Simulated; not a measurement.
Level of theory: DFT PBE, scalar-relativistic, plane waves, PAW. Settings: cutoff 420 eV, Γ-centred meshes spaced at most about 0.3 Å⁻¹, and about 0.25 Å⁻¹ or finer for metals (2π included), Gaussian smearing. No spin polarisation.

Temperature and zero-point effects are left out.

Two forms of HfSi₃W were relaxed alike.

A.

```cif
data_structure
_symmetry_space_group_name_H-M 'I4mm'
_symmetry_Int_Tables_number 107
_cell_length_a 3.4380
_cell_length_b 3.4380
_cell_length_c 13.3396
_cell_angle_alpha 90.000
_cell_angle_beta 90.000
_cell_angle_gamma 90.000
_cell_volume 157.67
loop_
_atom_site_label
_atom_site_type_symbol
_atom_site_symmetry_multiplicity
_atom_site_Wyckoff_symbol
_atom_site_fract_x
_atom_site_fract_y
_atom_site_fract_z
_atom_site_occupancy
Hf1 Hf 2 a 0.50000 0.50000 0.11148 1
Si1 Si 2 a 0.00000 0.00000 0.01233 1
Si2 Si 2 a 0.50000 0.50000 0.32070 1
Si3 Si 2 a 0.00000 0.00000 0.42311 1
W1 W 2 a 0.00000 0.00000 0.24439 1
```

B.

```cif
data_structure
_symmetry_space_group_name_H-M 'I-4m2'
_symmetry_Int_Tables_number 119
_cell_length_a 3.6811
_cell_length_b 3.6811
_cell_length_c 11.4746
_cell_angle_alpha 90.000
_cell_angle_beta 90.000
_cell_angle_gamma 90.000
_cell_volume 155.49
loop_
_atom_site_label
_atom_site_type_symbol
_atom_site_symmetry_multiplicity
_atom_site_Wyckoff_symbol
_atom_site_fract_x
_atom_site_fract_y
_atom_site_fract_z
_atom_site_occupancy
Hf1 Hf 2 a 0.00000 0.00000 0.00000 1
Si1 Si 4 e 0.50000 0.50000 0.10034 1
Si2 Si 2 c 0.00000 0.50000 0.25000 1
W1 W 2 d 0.50000 0.00000 0.25000 1
```

Question: Which would you expect to be lower, and how large is the difference?

Answer: B is lower, by 13 meV/atom. A has space group I4mm (No. 107), 15.8 Å³/atom and no gap on its mesh; B has space group I-4m2 (No. 119), 15.5 Å³/atom and no gap. Counting Si atoms around Hf and W (those within 1.25 times the shortest such distance or 1.15 times the sum of covalent radii; a plus sign parts nearer from farther groups), A has Hf 1+5, W 1+4+1 and B has Hf 8+4, W 8. B holds Si–Si bonds in all directions (shortest 2.30 Å); in A the shortest Si–Si distance is 2.56 Å, near bonding range too. In A, Hf is surrounded by 1 Si at 2.51 Å, 5 Si at 2.77–2.79 Å and 4 W at 3.01 Å; Si on its first site has 5 Si at 2.56–2.71 Å and 4 Hf at 2.77 Å; W is surrounded by 1 Si at 2.38 Å, 4 Si at 2.64 Å, 4 Hf at 3.01 Å and 1 Si at 3.10 Å; 2 more sites not described. In B, around Hf lie 8 Si at 2.85 Å, 4 Si at 3.41 Å and 4 W at 3.41 Å; Si on a site of symmetry 2mm has 1 Si at 2.30 Å, 2 Si at 2.52 Å, 2 W at 2.52 Å and 4 Hf at 2.85 Å; W has 8 Si at 2.52–2.60 Å and 4 Hf at 3.41 Å; 1 more site not described. Both come from invented guesses. The lowest form computed isn't among them: it has space group I4mm (No. 107), 15.3 Å³/atom and lies 94 meV/atom below the best shown.

For metals, differences of a few meV/atom aren't resolved. These runs have no spin–orbit coupling, which can matter for Hf and W. Cells relaxed within their symmetry can be saddle points. Some candidate types were left out of the draw beforehand, so a known form may be missing.
